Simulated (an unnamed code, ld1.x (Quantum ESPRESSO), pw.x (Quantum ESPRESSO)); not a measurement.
# hydrogen: does the ultrasoft potential hold in the solid?

H (Z = 1), ultrasoft, made with ld1.x (Quantum ESPRESSO) 7.5 (PBE, scalar-relativistic). Core none, reference 1s1. Waves: 1s (bound): rcut 1.45, rcutus 1.50 bohr; 1s channel at 0.05 Ry: rcut 1.45, rcutus 1.50 bohr; 2p channel at -0.15 Ry: rcut 1.25, rcutus 1.30 bohr; 2p channel at 0.7 Ry: rcut 1.25, rcutus 1.30 bohr. Local part: all-electron potential smoothed inside 1.30 bohr (lloc = -2). Core correction: none. Augmentation charge: PSQ, inside the norm-conserving radii.

Crystal test: sc H in pw.x 7.5, no spin, 18³ k-points, Fermi–Dirac smearing 0.01 Ry, cutoffs 40/320 Ry. The reference is all-electron LAPW (unnamed code) with the same functional, mesh and smearing; V0 and B0 come from Birch–Murnaghan fits to the pressures at five volumes. Errors are pseudo minus all-electron; Δ is the rms difference of the E(V) curves that follow from these fits, minima aligned, over ±6 % about the mean V0. Mesh and smearing are coarse, so the numbers serve the comparison and aren't converged zero-temperature values; the lattice is a test structure that the element need not adopt.

All-electron: a0 = 1.457 Å (V0 = 3.09 Å³/atom), B0 = 101.5 GPa.

Q: How far does the potential miss the all-electron equation of state?

A: mean pressure error (GPa): +0.82; a0 (Å): 1.460; a0 error (%): +0.25; B0 error (%): +0.1; Δ (meV/atom): 0.5. The largest radius (1.50 bohr) exceeds half the bond length (1.37 bohr), so the spheres overlap, which is one possible source of error among others.

```tsv
V (Å³/atom)	P all-electron (GPa)	P pseudo (GPa)
2.904	6.98	7.95
2.981	3.90	4.79
3.057	1.13	1.94
3.133	-1.36	-0.62
3.210	-3.61	-2.92
```

Q: At the middle volume, how do free energy and pressure move when the wave cutoff is lowered (ecutrho held at 320 Ry)?

A:

```tsv
cutoff (Ry)	shift of F (meV/atom)	shift of P (GPa)
18	+8.7	-1.70
24	+1.4	-0.24
32	+0.4	-0.01
```

The run at the middle volume (220 k-points, 5 iterations) took about 1.2 s on one core of a shared host (Neoverse-V1, 32 threads, 247 GiB, load 9).
